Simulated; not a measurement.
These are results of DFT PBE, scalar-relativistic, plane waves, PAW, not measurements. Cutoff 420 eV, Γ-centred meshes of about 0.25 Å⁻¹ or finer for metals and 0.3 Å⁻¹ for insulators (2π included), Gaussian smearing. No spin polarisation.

All energies are static (0 K, no zero-point motion).

Compare these two cells of ZrTe3Pd, each relaxed at this level.

A.

```xyz
5
Lattice="3.9312 0.0000 0.0000 -1.9656 3.4045 0.0000 0.0000 0.0000 11.1880" Properties=species:S:1:pos:R:3 pbc="T T T"
Zr    0.0000    0.0000    1.7186
Te    1.9656    1.1348    3.5856
Te    0.0000    0.0000    7.4130
Te    0.0000    2.2697   11.1106
Pd    0.0000    2.2697    6.1559
```

B.

```xyz
10
Lattice="4.0905 2.3616 4.1387 -4.0905 2.3616 4.1387 0.0000 -4.7233 4.1387" Properties=species:S:1:pos:R:3 pbc="T T T"
Zr    0.0000    0.0000    9.3121
Zr    0.0000    0.0000    3.1040
Te   -1.5088    2.1100    5.1734
Te    2.5817    0.2516    5.1734
Te   -1.0729   -2.3616    5.1734
Te   -2.5817   -0.2516    7.2427
Te    1.0729    2.3616    7.2427
Te    1.5088   -2.1100    7.2427
Pd    0.0000    0.0000    6.2080
Pd    0.0000    0.0000    0.0000
```

Question: Which is lower in energy, and by how much?

Answer: B is lower, by 11 meV/atom. A has space group P3m1 (No. 156), 29.9 Å³/atom and no gap on its mesh; B has space group R-3c (No. 167), 24.0 Å³/atom and no gap. Counting Te atoms around Pd and Zr (those within 1.25 times the shortest such distance or 1.15 times the sum of covalent radii; a plus sign parts nearer from farther groups), A has Zr 6, Pd 3 and B has Zr 3+6, Pd 6. In A, Zr has 6 Te at 2.89–2.94 Å; Te on its first site has 3 Zr at 2.94 Å; Pd is surrounded by 3 Te at 2.59 Å; 2 more sites not described. In B, Zr is surrounded by 3 Te at 3.02 Å, 2 Pd at 3.10 Å and 6 Te at 3.32 Å; Te is surrounded by 2 Pd at 2.79 Å, 1 Zr at 3.02 Å, 4 Te at 3.32 Å and 2 Zr at 3.32 Å; around Pd lie 6 Te at 2.79 Å and 2 Zr at 3.10 Å. Both come from trial cells of a structure search, whose lowest cell (P2_1/m, 26.5 Å³/atom) lies 120 meV/atom below the lower of the two.

The k mesh leaves some 4 meV/atom of noise in the energy of each metallic cell. Weakly bound directions are ill-defined at this level, which has no dispersion term (P3m1), and this can change margins and order among such cells. These runs have no spin–orbit coupling, which can matter for Te. Trial moments fell under 0.15 μB along the way in P3m1 and R-3c; another start might hold them. Cells relaxed within their symmetry can be saddle points. Some structure types and database cells were kept out of the candidates from the start, so a known form may be missing.

Wall time of the runs with 5 to 10 atoms in the input, where recorded: PBE single point (2 runs), 32 to 40 s each; PBE cell relaxation (3 runs), 3.4 to 18 min each. They ran on one thread of Intel Xeon at 2.7 GHz. Launch command: `dft run input.yaml --threads 1 --pin off --max-ram 2560MiB --backend cpu --events-out ev --progress --plain --runs-dir out`. Each time covers all that its run computed. The hosts were shared, so the times are rough. The program was a development build.
